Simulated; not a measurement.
HgF₂ (fluorite) under strain

HgF₂ (fluorite), relaxed with r2SCAN. Space group Fm-3m (No. 225), cubic; conventional cell a = 5.547 Å, 14.22 Å³ an atom. Around Hg lie 8 F at 2.40 Å; around F lie 4 Hg at 2.40 Å.

The axes x, y and z are those of this cell:
```yaml
crystal:
  lattice:
    - [0.00000, 2.77334, 2.77334]
    - [2.77334, 0.00000, 2.77334]
    - [2.77334, 2.77334, 0.00000]
  atoms:
    - { symbol: Hg, position: [0.00000, 0.00000, 0.00000] }
    - { symbol: F, position: [0.25000, 0.25000, 0.25000] }
    - { symbol: F, position: [0.75000, 0.75000, 0.75000] }
```

Unstrained: The HSE06 gap is direct at Γ: 2.898 eV. Meshes: HSE06 6×6×6. Strains are changes of length per length, and xy shears are angles. After each strain the atoms were relaxed again with r2SCAN within the symmetry that the strain leaves, so tilts or polar shifts that break it weren't tested; points keep the names that they have in the unstrained zone. Calculated for a static, non-magnetic cell.

Changes of the least gap in eV (an overlap counts as a negative gap):

| strain | volume change (%) | space group | HSE06 |
| --- | --- | --- | --- |
| epitaxial +4.0 % in the plane normal to [111], free normal strain -5.78 % | +1.9 | R-3m | -0.088 |
| uniaxial +3.0 % along x | +3.0 | I4/mmm | -0.064 |
| epitaxial +1.5 % in the xy plane, free normal strain -1.42 % | +1.6 | I4/mmm | -0.035 |
| epitaxial +5.0 % in the xy plane, free normal strain -4.25 % | +5.6 | I4/mmm | -0.152 |
| xy shear, engineering strain (angle) +4.0 % | 0.0 | Immm | -0.087 |

Epitaxial +4.0 % in the plane normal to [111], free normal strain -5.78 %. HSE06: the gap goes from 2.898 to 2.810 eV (-0.088 eV); least and direct gap lie within 0.04 eV, so its kind isn't settled; with HSE06 the top three valence levels at Γ, degenerate before, become 1+2 from the top over 428 meV.

Uniaxial +3.0 % along x, other directions held. HSE06: the gap goes from 2.898 to 2.834 eV (-0.064 eV); with HSE06 the top three valence levels at Γ, degenerate before, become 1+2 from the top over 79 meV.

Epitaxial +1.5 % in the xy plane, free normal strain -1.42 %. HSE06: the gap goes from 2.898 to 2.863 eV (-0.035 eV); with HSE06 the top three valence levels at Γ, degenerate before, become 2+1 from the top over 84 meV.

Epitaxial +5.0 % in the xy plane, free normal strain -4.25 %. HSE06: the gap goes from 2.898 to 2.746 eV (-0.152 eV); least and direct gap lie within 0.04 eV, so its kind isn't settled.

Xy shear, engineering strain (angle) +4.0 %. HSE06: the gap goes from 2.898 to 2.811 eV (-0.087 eV); with HSE06 the top three valence levels at Γ, degenerate before, become 1+1+1 from the top over 200 meV.

Spin-orbit coupling is left out; in compounds of Pb, Bi, Tl or Hg it can lower a gap by up to about 1 eV, split its edges or invert the bands.

The meshes of the hybrids are coarse, so their gaps aren't converged to the digits shown.

The splittings at Γ are without spin-orbit coupling, which regroups them where it is of like size or larger.

Time and hardware: 6 timed runs behind this (HSE06 single point; inputs of 3 atoms) took 1.7 to 2.6 min of wall time each (median 2 min), on 2 threads (processor not recorded). Launch command: `dft run input.yaml --threads 2 --pin off --max-ram 2211MiB --backend cpu --events-out ev --progress --plain --runs-dir out`. The program was a development build.
